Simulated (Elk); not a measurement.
**Band table of Hf (bcc type), speed of light × 0.75**

```
Hf
1.0
    -1.78003    1.78003    1.78003
     1.78003   -1.78003    1.78003
     1.78003    1.78003   -1.78003
Hf
1
Direct
  0.00000 0.00000 0.00000
```

This is a prototype cell at a chosen volume, and whether it is the ground state is a separate question.

All numbers are PBE results (with spin–orbit coupling) from Elk 11.2.3 (with local patches), with a Γ-centred 15×15×15 k mesh, Fermi–Dirac smearing of 0.082 eV, R·Kmax = 7.5, lmax = 8, sphere radii Hf 2.60 bohr, no spin polarisation. Methods: all-electron APW+lo with Dirac cores.

This run: bcc, speed of light scaled by 0.75.

The speed of light is scaled for the sake of the experiment; factors under 1 make relativity stronger than in nature.

Elk adds spin–orbit coupling in a second variation, which leaves splittings of heavy p states low (gaps of thallium halides came out 0.2 eV above those of Dirac's equation). Elk's basis wasn't converged run by run.

Path points, in fractions of the reciprocal vectors: Γ (0.000, 0.000, 0.000), H (0.500, -0.500, 0.500), N (0.000, 0.000, 0.500), P (0.250, 0.250, 0.250). The distance column jumps between branches of the path. Levels in eV from the Fermi level; bands 9 to 34, counted from the lowest band of the run. The gap is zero.

```
# k(1/Å) point b9 b10 b11 b12 b13 b14 b15 b16 b17 b18 b19 b20 b21 b22 b23 b24 b25 b26 b27 b28 b29 b30 b31 b32 b33 b34
0.000 Γ -9.37 -9.37 -9.36 -9.36 -9.36 -9.36 -8.61 -8.61 -6.52 -6.52 -6.52 -6.52 -6.47 -6.47 -6.44 -6.44 1.52 1.52 1.52 1.52 2.12 2.12 4.66 4.66 4.66 4.66
0.252 - -9.37 -9.37 -9.37 -9.37 -9.36 -9.36 -8.22 -8.22 -6.52 -6.52 -6.52 -6.52 -6.48 -6.48 -6.44 -6.44 1.44 1.44 1.59 1.59 2.16 2.16 4.00 4.00 4.87 4.87
0.504 - -9.38 -9.38 -9.37 -9.37 -9.37 -9.37 -7.13 -7.13 -6.52 -6.52 -6.52 -6.52 -6.49 -6.49 -6.46 -6.46 1.32 1.32 1.60 1.60 2.34 2.34 2.81 2.81 5.37 5.37
0.756 - -9.38 -9.38 -9.37 -9.37 -9.37 -9.37 -6.51 -6.51 -6.51 -6.51 -6.48 -6.48 -6.48 -6.48 -5.48 -5.48 0.82 0.82 1.42 1.42 1.98 1.98 3.46 3.46 5.35 5.35
1.009 - -9.38 -9.38 -9.37 -9.37 -9.37 -9.37 -6.52 -6.52 -6.50 -6.50 -6.49 -6.49 -6.48 -6.48 -3.64 -3.64 -0.50 -0.50 1.86 1.86 2.57 2.57 4.16 4.16 4.56 4.56
1.261 - -9.38 -9.38 -9.36 -9.36 -9.36 -9.36 -6.52 -6.52 -6.52 -6.52 -6.47 -6.47 -6.47 -6.47 -2.33 -2.33 -1.53 -1.53 2.57 2.57 3.70 3.70 3.76 3.76 5.76 5.76
1.513 - -9.37 -9.37 -9.36 -9.36 -9.36 -9.36 -6.52 -6.52 -6.51 -6.51 -6.46 -6.46 -6.46 -6.46 -2.23 -2.23 -2.18 -2.18 3.74 3.74 5.33 5.33 5.34 5.34 6.76 6.76
1.765 H -9.38 -9.38 -9.36 -9.36 -9.36 -9.36 -6.53 -6.53 -6.52 -6.52 -6.46 -6.46 -6.46 -6.46 -2.40 -2.40 -2.40 -2.40 4.85 4.85 6.86 6.86 6.86 6.86 7.66 7.66
2.015 - -9.37 -9.37 -9.36 -9.36 -9.36 -9.36 -6.52 -6.52 -6.52 -6.52 -6.46 -6.46 -6.46 -6.46 -2.22 -2.22 -2.17 -2.17 3.46 3.46 4.89 4.89 6.72 6.72 7.15 7.15
2.264 - -9.38 -9.38 -9.37 -9.37 -9.37 -9.37 -6.52 -6.52 -6.52 -6.52 -6.48 -6.48 -6.46 -6.46 -1.99 -1.99 -1.59 -1.59 1.63 1.63 2.78 2.78 6.62 6.62 7.38 7.38
2.514 - -9.37 -9.37 -9.37 -9.37 -9.36 -9.36 -6.51 -6.51 -6.51 -6.51 -6.50 -6.50 -6.46 -6.46 -2.68 -2.68 -0.75 -0.75 0.97 0.97 1.90 1.90 6.30 6.30 7.68 7.68
2.763 - -9.37 -9.37 -9.37 -9.37 -9.36 -9.36 -6.51 -6.51 -6.50 -6.50 -6.50 -6.50 -6.45 -6.45 -3.67 -3.67 -0.01 -0.01 0.18 0.18 3.16 3.16 5.72 5.72 7.92 7.92
3.013 N -9.37 -9.37 -9.37 -9.37 -9.37 -9.37 -6.52 -6.52 -6.51 -6.51 -6.49 -6.49 -6.45 -6.45 -4.07 -4.07 -0.32 -0.32 0.57 0.57 4.04 4.04 5.37 5.37 8.02 8.02
3.262 - -9.37 -9.37 -9.37 -9.37 -9.37 -9.37 -6.52 -6.52 -6.51 -6.51 -6.49 -6.49 -6.46 -6.46 -4.50 -4.50 -0.17 -0.17 0.23 0.23 4.27 4.27 5.22 5.22 6.88 6.88
3.512 - -9.38 -9.38 -9.37 -9.37 -9.37 -9.37 -6.52 -6.52 -6.50 -6.50 -6.48 -6.48 -6.47 -6.47 -5.74 -5.74 0.26 0.26 0.33 0.33 4.16 4.16 4.68 4.68 5.16 5.16
3.762 - -9.38 -9.38 -9.37 -9.37 -9.37 -9.37 -7.18 -7.18 -6.53 -6.53 -6.51 -6.51 -6.49 -6.49 -6.46 -6.46 0.86 0.86 1.00 1.00 3.20 3.20 3.98 3.98 4.75 4.75
4.011 - -9.38 -9.38 -9.37 -9.37 -9.36 -9.36 -8.23 -8.23 -6.52 -6.52 -6.52 -6.52 -6.48 -6.48 -6.44 -6.44 1.36 1.36 1.52 1.52 2.25 2.25 4.29 4.29 4.66 4.66
4.261 Γ -9.37 -9.37 -9.36 -9.36 -9.36 -9.36 -8.61 -8.61 -6.52 -6.52 -6.52 -6.52 -6.47 -6.47 -6.44 -6.44 1.52 1.52 1.52 1.52 2.12 2.12 4.66 4.66 4.66 4.66
4.516 - -9.38 -9.38 -9.37 -9.37 -9.37 -9.37 -8.22 -8.22 -6.52 -6.52 -6.52 -6.52 -6.48 -6.48 -6.44 -6.44 1.34 1.34 1.47 1.47 2.31 2.31 4.41 4.41 4.55 4.55
4.770 - -9.38 -9.38 -9.37 -9.37 -9.37 -9.37 -7.12 -7.12 -6.53 -6.53 -6.51 -6.51 -6.49 -6.49 -6.46 -6.46 0.78 0.78 0.78 0.78 3.49 3.49 4.22 4.22 4.62 4.62
5.025 - -9.38 -9.38 -9.37 -9.37 -9.37 -9.37 -6.53 -6.53 -6.50 -6.50 -6.49 -6.49 -6.48 -6.48 -5.51 -5.51 -0.07 -0.07 0.08 0.08 4.46 4.46 4.86 4.86 5.60 5.60
5.280 - -9.38 -9.38 -9.37 -9.37 -9.37 -9.37 -6.52 -6.52 -6.50 -6.50 -6.49 -6.49 -6.47 -6.47 -3.61 -3.61 -0.67 -0.67 -0.40 -0.40 4.91 4.91 5.34 5.34 7.37 7.37
5.535 - -9.38 -9.38 -9.37 -9.37 -9.37 -9.37 -6.52 -6.52 -6.50 -6.50 -6.49 -6.49 -6.48 -6.48 -1.81 -1.81 -0.85 -0.85 -0.54 -0.54 4.42 4.42 5.32 5.32 5.62 5.62
5.789 P -9.38 -9.38 -9.37 -9.37 -9.37 -9.37 -6.51 -6.51 -6.50 -6.50 -6.49 -6.49 -6.49 -6.49 -1.29 -1.29 -0.43 -0.43 -0.43 -0.43 2.85 2.85 5.58 5.58 5.58 5.58
6.044 - -9.38 -9.38 -9.37 -9.37 -9.37 -9.37 -6.51 -6.51 -6.50 -6.50 -6.50 -6.50 -6.47 -6.47 -1.64 -1.64 -0.84 -0.84 -0.30 -0.30 3.86 3.86 5.28 5.28 5.59 5.59
6.299 - -9.37 -9.37 -9.37 -9.37 -9.37 -9.37 -6.51 -6.51 -6.50 -6.50 -6.50 -6.50 -6.46 -6.46 -1.97 -1.97 -0.95 -0.95 -0.37 -0.37 4.66 4.66 5.26 5.26 5.35 5.35
6.554 - -9.37 -9.37 -9.37 -9.37 -9.36 -9.36 -6.51 -6.51 -6.50 -6.50 -6.50 -6.50 -6.45 -6.45 -1.29 -1.29 -1.19 -1.19 -0.82 -0.82 4.35 4.35 5.00 5.00 6.36 6.36
6.808 - -9.38 -9.38 -9.37 -9.37 -9.36 -9.36 -6.52 -6.52 -6.52 -6.52 -6.48 -6.48 -6.46 -6.46 -1.75 -1.75 -1.54 -1.54 0.60 0.60 4.57 4.57 5.26 5.26 7.11 7.11
7.063 - -9.38 -9.38 -9.36 -9.36 -9.36 -9.36 -6.52 -6.52 -6.52 -6.52 -6.47 -6.47 -6.46 -6.46 -2.21 -2.21 -2.16 -2.16 3.21 3.21 5.44 5.44 6.02 6.02 7.45 7.45
7.318 H -9.38 -9.38 -9.36 -9.36 -9.36 -9.36 -6.53 -6.53 -6.52 -6.52 -6.46 -6.46 -6.46 -6.46 -2.40 -2.40 -2.40 -2.40 4.85 4.85 6.86 6.86 6.86 6.86 7.66 7.66
8.846 P -9.38 -9.38 -9.37 -9.37 -9.37 -9.37 -6.51 -6.51 -6.50 -6.50 -6.49 -6.49 -6.49 -6.49 -1.29 -1.29 -0.43 -0.43 -0.43 -0.43 2.85 2.85 5.58 5.58 5.58 5.58
9.067 - -9.38 -9.38 -9.37 -9.37 -9.37 -9.37 -6.51 -6.51 -6.50 -6.50 -6.50 -6.50 -6.47 -6.47 -1.69 -1.69 -0.81 -0.81 -0.29 -0.29 3.78 3.78 5.36 5.36 5.69 5.69
9.287 - -9.37 -9.37 -9.37 -9.37 -9.37 -9.37 -6.51 -6.51 -6.50 -6.50 -6.49 -6.49 -6.46 -6.46 -2.85 -2.85 -0.69 -0.69 0.05 0.05 4.42 4.42 5.40 5.40 6.42 6.42
9.508 - -9.37 -9.37 -9.37 -9.37 -9.36 -9.36 -6.51 -6.51 -6.51 -6.51 -6.49 -6.49 -6.45 -6.45 -3.75 -3.75 -0.44 -0.44 0.41 0.41 4.16 4.16 5.40 5.40 7.95 7.95
9.729 N -9.37 -9.37 -9.37 -9.37 -9.37 -9.37 -6.52 -6.52 -6.51 -6.51 -6.49 -6.49 -6.45 -6.45 -4.07 -4.07 -0.32 -0.32 0.57 0.57 4.04 4.04 5.37 5.37 8.02 8.02
```

Cost: the Elk run behind this took 1.8 min of wall time on one thread of Arm Neoverse V1. Command: `OMP_NUM_THREADS=1 elk`. The host was shared with other jobs.
